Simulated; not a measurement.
# Trial structures of Ga2TeO3: starts and ends

The calculation used DFT PBE, scalar-relativistic, plane waves, PAW. Settings: cutoff 420 eV, Γ-centred meshes spaced at most about 0.3 Å⁻¹, and about 0.25 Å⁻¹ or finer for metals (2π included), Gaussian smearing. No spin polarisation in the final relaxations.

Each guess was relaxed in cell and atoms at zero pressure, within the symmetry of its start. These are static total energies at zero pressure. Coordination counts O or Te atoms around Ga (for each partner element, those within 1.25 times its shortest distance or 1.15 times the sum of covalent radii, where it is the nearest in units of that sum or under 1.3; a plus sign parts groups by distance over the sum of covalent radii).

```
guess      made from  start group  V start (Å³/atom)  end group  V end (Å³/atom)  coordination at the end  gap on mesh (eV)  E over the lowest end (meV/atom)
    1    random cell       I4/mmm               19.9     I4/mmm             18.1                   Ga 2+4                 0                              1182
    2  Li2Cu3Ge type         R-3m               17.4          ?                ?                        ?                 ?                                 ?
    3   SrCu2O3 type         Cmmm               15.7       Cmmm             33.6                     Ga 3                 0                                 0
    4   LuB2Os3 type       P6/mmm               15.6     P6/mmm             12.6                     Ga 9                 0                               264
    5  Li3MnAs2 type        P-4m2               18.8      P-4m2             14.4                     Ga 6                 0                               128
```

Guess 2 as it starts:

```yaml
crystal:
  lattice:
    - [2.66410, 1.53812, 4.23599]
    - [-2.66410, 1.53812, 4.23599]
    - [0.00000, -3.07624, 4.23599]
  atoms:
    - { symbol: Ga, position: [0.62640, 0.62640, 0.62640] }
    - { symbol: Ga, position: [0.37360, 0.37360, 0.37360] }
    - { symbol: Te, position: [0.00000, 0.00000, 0.00000] }
    - { symbol: O, position: [0.00000, 0.50000, 0.00000] }
    - { symbol: O, position: [0.50000, 0.00000, 0.00000] }
    - { symbol: O, position: [0.00000, 0.00000, 0.50000] }
```

Task: Predict the end of this guess and its energy over the lowest end.

Result: It ends in space group R-3m (No. 166), with a = 5.980 Å, c = 8.834 Å, 15.2 Å³/atom and no gap. It lies 0.45 eV/atom over the lowest end, above guess 4 and below guess 1. Counting O or Te atoms around Ga, this end has Ga 7 and the lowest (guess 3) has Ga 3.

```
Ga Te O
1.0
     2.99006    1.72631    2.94479
    -2.99006    1.72631    2.94479
     0.00000   -3.45263    2.94479
Ga Te O
2 1 3
Direct
  0.66066 0.66066 0.66066
  0.33934 0.33934 0.33934
  0.00000 0.00000 0.00000
  0.00000 0.50000 0.00000
  0.50000 0.00000 0.00000
  0.00000 0.00000 0.50000
```

Energies over the elements count from the elements' standard structures at the same level (O₂ as a molecule), with no fitted energy shifts.

Task: Is the lowest end bound against the elements?

Result: Yes: its formation energy is −0.96 eV/atom. It lies below the elements, which doesn't yet make it stable against other compounds or structures.

Weakly bound directions are ill-defined at this level, which has no dispersion term (Cmmm), and this can change margins and order among such cells. Spin–orbit coupling, which can matter for Te, is left out. A magnetic state wasn't ruled out in cells without spin, among them I4/mmm. The reference form of Te is held partly by dispersion forces, which this level lacks. Cells relaxed within their symmetry can be saddle points. A lower structure may well exist outside this small set. Some types were kept out of the candidates beforehand, so the set may lack a known form.

Run times: 5 of the runs behind this (PBE cell relaxation; inputs of 6 atoms) took 43 s to 2.3 min of wall time each (median 1.9 min), on one thread of AMD EPYC 7R43 (Zen 3). Launch command: `dft run input.yaml --threads 1 --pin off --max-ram 2560MiB --backend cpu --events-out ev --progress --plain --runs-dir out`. The hosts were shared, and the program was a development build.
